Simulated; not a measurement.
Computed with DFT PBE, scalar-relativistic, plane waves, PAW. Cutoff 420 eV, Γ-centred meshes of about 0.25 Å⁻¹ or finer for metals and 0.3 Å⁻¹ for insulators (2π included), Gaussian smearing. No spin polarisation.

All energies are static (0 K, no zero-point motion).

Two forms of Si3Sn4 were relaxed alike.

A.

```cif
data_structure
_symmetry_space_group_name_H-M 'R32:H'
_symmetry_Int_Tables_number 155
_cell_length_a 10.1391
_cell_length_b 10.1391
_cell_length_c 5.5882
_cell_angle_alpha 90.000
_cell_angle_beta 90.000
_cell_angle_gamma 120.000
_cell_volume 497.51
loop_
_atom_site_label
_atom_site_type_symbol
_atom_site_symmetry_multiplicity
_atom_site_Wyckoff_symbol
_atom_site_fract_x
_atom_site_fract_y
_atom_site_fract_z
_atom_site_occupancy
Si1 Si 9 d 0.91183 0.66667 0.66667 1
Sn1 Sn 9 d 0.52176 0.66667 0.66667 1
Sn2 Sn 3 b 0.00000 0.00000 0.50000 1
```

B.

```cif
data_structure
_symmetry_space_group_name_H-M 'Cmmm'
_symmetry_Int_Tables_number 65
_cell_length_a 7.8345
_cell_length_b 11.3335
_cell_length_c 3.9642
_cell_angle_alpha 90.000
_cell_angle_beta 90.000
_cell_angle_gamma 90.000
_cell_volume 351.99
loop_
_atom_site_label
_atom_site_type_symbol
_atom_site_symmetry_multiplicity
_atom_site_Wyckoff_symbol
_atom_site_fract_x
_atom_site_fract_y
_atom_site_fract_z
_atom_site_occupancy
Si1 Si 4 f 0.25000 0.75000 0.50000 1
Si2 Si 2 a 0.00000 0.00000 0.00000 1
Sn1 Sn 4 h 0.25169 0.00000 0.50000 1
Sn2 Sn 4 i 0.50000 0.74106 0.00000 1
```

Problem. Which is lower in energy, and by how much?

Solution. They are level within the accuracy (3 meV/atom apart, with A the lower in these runs). A has space group R32 (No. 155), 23.7 Å³/atom and no gap on its mesh; B has space group Cmmm (No. 65), 25.1 Å³/atom and no gap. Counting Si atoms around Sn (those within 1.25 times the shortest such distance or 1.15 times the sum of covalent radii; the shortest distance is added where it is long for a bond; a slash parts the counts of unlike sites), A has Sn 2/6 from 3.2 Å and B has Sn 4/5. Even the lower one lies +0.33 eV/atom against the reference forms of the elements (uncorrected), so neither is stable at this level. Both come from trial cells of a structure search, whose lowest cell (C2/m, 25.8 Å³/atom) lies 61 meV/atom below the lower of the two.

For metals, differences of a few meV/atom aren't resolved. With atoms moved at random, B came back. A had no clear such test and can be a saddle point. Some types were kept out of the candidates beforehand, so the set may lack a known form.

Cost: 3 of the runs behind this (PBE cell relaxation; inputs of 7 atoms) took 4.3 to 6 min of wall time each, on one thread of Intel Xeon at 2.7 GHz. Launch command: `dft run input.yaml --threads 1 --pin off --max-ram 2560MiB --backend cpu --events-out ev --progress --plain --runs-dir out`. The hosts were shared, and the program was a development build.
